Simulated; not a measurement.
Input and output of a band-structure calculation on an ordered 6-atom cell of Al3AsN2 on the zincblende lattice (P3m1) (PBE). Cell and atoms come from a relaxation with r2SCAN.

The input:
```yaml
crystal:
  lattice:
    - [3.3315509644, 0.0, 0.0]
    - [-1.6657754822, 2.8852077692, 0.0]
    - [0.0, 0.0, 8.5715663121]
  atoms:
    - { symbol: "N", position: [0.0, 0.0, 0.023182594] }
    - { symbol: "N", position: [0.3333333333, 0.6666666667, 0.308899487] }
    - { symbol: As, position: [0.6666666667, 0.3333333333, 0.6553580448] }
    - { symbol: Al, position: [0.3333333333, 0.6666666667, 0.0871754605] }
    - { symbol: Al, position: [0.6666666667, 0.3333333333, 0.3720346133] }
    - { symbol: Al, position: [0.0, 0.0, 0.8033498004] }
kpoints:
  mp_grid: { grid: [12, 12, 4] }
  band_path:
    path:
      - [[0.0, 0.0, 0.0], [0.5, 6.677278185241e-18, -6.688013954398e-18], [0.3333333333333, 0.3333333333333, -4.458675969599e-18], [0.0, 0.0, 0.0], [5.893672146311e-35, -1.934503405759e-35, 0.5], [0.5, 6.926146415178e-18, 0.5], [0.3333333333333, 0.3333333333333, 0.5], [5.893672146311e-35, -1.934503405759e-35, 0.5]]
      - [[0.5, 6.926146415178e-18, 0.5], [0.5, 6.677278185241e-18, -6.688013954398e-18]]
      - [[0.3333333333333, 0.3333333333333, 0.5], [0.3333333333333, 0.3333333333333, -4.458675969599e-18]]
    npoints: 10
hamiltonian:
  xc: pbe
scf:
  occupations: { method: fermi_dirac, width: 0.02 }
  n_extra_bands: 5
output:
  forces: true
  stress: true
  eigenvalues: true
  write_density: true
  write_potential: true
  elf: true
  volumetric_format: npy
```

Command: `dft run input.yaml --threads 4 --pin off --max-ram 6451MiB --backend cpu --events-out ev --progress --plain --runs-dir out`. It took 4.8 s on 4 threads of Arm Neoverse V2 (shared host); peak host memory 0.44 GiB.

Abridged output:
```
scf.n_extra_bands = 5 over 17 filled bands (N_el = 34.0): the run solves 22 bands
Functional definition: PBE
Crystal: 6 atoms, lattice volume = 82.392 Å³
Basis set: ecut = 420 eV, 1637 PW (Γ)
Symmetry: 6 space group operations
Space group: P3m1 (ITA 156)
k-points: 69 of 576 (time reversal used)
SCF 1 converged in 9 iterations: F = -7240.722271 eV  dr2 = 6.19e-8
SCF converged after 9 iterations
Free energy (F): -7240.722271 eV
Internal energy: -7240.720228 eV  (E = F + TS)
E sigma→0 (E₀):  -7240.721250 eV
Entropy (-TS):   -0.002043 eV (-0.340 meV/atom)
Fermi energy:    9.820049 eV
--- Per-component energies (eV) ---
  E_band       = -203.473859
  E_kinetic    = 441.834461
  E_local      = -2746.754451
  E_nonlocal   = -550.279881
  E_hartree    = 1396.089797
  E_xc         = -322.482201
  E_vxc        = -324.036859
  E_paw        = -3491.500124
  E_vpaw       = 183.587755
  E_ewald      = -1967.628019
  E_smearing   = -0.002043
--- Forces (eV/Å), atoms counted from 1 ---
  atom   1  N       0.00000      0.00000      0.08045
  atom   2  N       0.00000      0.00000      0.20882
  atom   3  As      0.00000      0.00000    -0.46211
  atom   4  Al      0.00000      0.00000    -0.15717
  atom   5  Al      0.00000      0.00000    -0.24037
  atom   6  Al      0.00000      0.00000      0.57044
--- Stress (GPa, compression-positive) ---
        2.062697       0.000000       0.000000
        0.000000       2.062697       0.000000
        0.000000       0.000000       4.943162
  P = ⅓ Tr σ = 3.0229 GPa (30.229 kbar)
--- Band table (eV; the first three rows and the last of 69) ---
  k-point 0: bands = […, 5.5546, 5.8997, 5.8997, 6.5797, 8.8117, 10.5938, 10.5938, 11.5891, 13.3121, 15.6174, …]
  k-point 1: bands = […, 5.5541, 5.8936, 5.9005, 5.9005, 9.4252, 10.5903, 10.5903, 11.2701, 13.4282, 15.6311, …]
  k-point 2: bands = […, 5.5536, 5.5536, 5.9013, 5.9013, 10.2686, 10.5869, 10.5869, 10.6259, 13.5459, 15.6496, …]
  k-point 68: bands = […, 3.6607, 3.9237, 4.7689, 4.9352, 5.0150, 5.8526, 11.3391, 11.8210, 12.4870, 13.2659, …]
```

The rows of the band table are 0: (0, 0, 0) = Γ, 1: (0, 0, 1/4), 2: (0, 0, -1/2) = A, 68: (1/3, 1/3, -1/2) = H.

Levels along the path, in eV from the valence top (v1 is the last filled band, c1 the first empty one):
```tsv
point	distance (1/Å)	v2	v1	c1	c2
Γ	0.00	-1.78	0.00	0.00	1.00
·	0.54	-4.01	-1.28	0.07	0.92
M	1.09	-4.88	-2.11	-1.39	1.50
·	1.40	-4.56	-3.86	-0.66	1.63
K	1.72	-4.95	-4.29	0.29	0.77
·	2.35	-4.22	-2.53	0.53	1.37
Γ	2.97	-1.78	0.00	0.00	1.00
·	3.16	-1.17	0.00	0.00	0.68
A	3.34	-0.33	-0.01	-0.01	0.03
·	3.89	-4.05	-1.26	0.12	1.14
L	4.43	-4.21	-2.08	-0.49	-0.03
·	4.74	-4.40	-3.99	0.19	0.79
H	5.06	-5.58	-4.74	0.75	1.23
·	5.69	-4.21	-2.62	0.39	1.45
A	6.32	-0.33	-0.01	-0.01	0.03
L	6.32	-4.21	-2.08	-0.49	-0.03
·	6.46	-4.41	-2.09	-0.92	0.46
·	6.65	-4.86	-2.11	-1.38	1.39
M	6.68	-4.88	-2.11	-1.39	1.50
H	6.68	-5.58	-4.74	0.75	1.23
·	6.79	-5.39	-4.64	0.65	1.12
·	6.98	-4.99	-4.33	0.33	0.81
K	7.05	-4.95	-4.29	0.29	0.77
```

Planar averages along the third cell vector, from rho_z.tsv and v_z.tsv (valence density with its augmentation; electrostatic potential energy of an electron, of which only differences have a meaning):
```tsv
z (Å)	ρ (e/Å³)	v_es (eV)
0.00	0.565	0.36
0.43	0.578	-1.82
0.71	0.370	1.50
1.14	0.160	4.12
1.43	0.136	6.09
1.86	0.208	8.90
2.14	0.356	6.44
2.57	0.611	-1.54
3.00	0.498	-0.45
3.29	0.285	2.83
3.71	0.133	4.95
4.00	0.114	7.65
4.43	0.137	10.23
4.71	0.193	9.16
5.14	0.582	6.16
5.43	1.493	6.65
5.86	1.385	5.30
6.29	0.431	1.82
6.57	0.279	2.98
7.00	0.155	3.80
7.29	0.122	4.18
7.71	0.149	7.42
8.00	0.218	8.78
8.43	0.477	3.27
```

With PBE the bands overlap by 1.39 eV (counted from 1, band 17 peaks at Γ and band 18 bottoms out at M): no gap. Edges are sought over the mesh and the listed points. With the atoms held, the mean pressure is +3.02 GPa (compression positive). The largest force is 0.57 eV/Å.

Values at 0 K without nuclear motion; spin polarisation is off, and the phase may be a hypothetical one.

Spin-orbit coupling is left out.

Where bands overlap, v1 and c1 are numbered by the electron count and aren't everywhere filled or empty.

Overlapping bands make a metal at that level, for which these meshes are coarse; small forces, stresses and energy differences are uncertain.
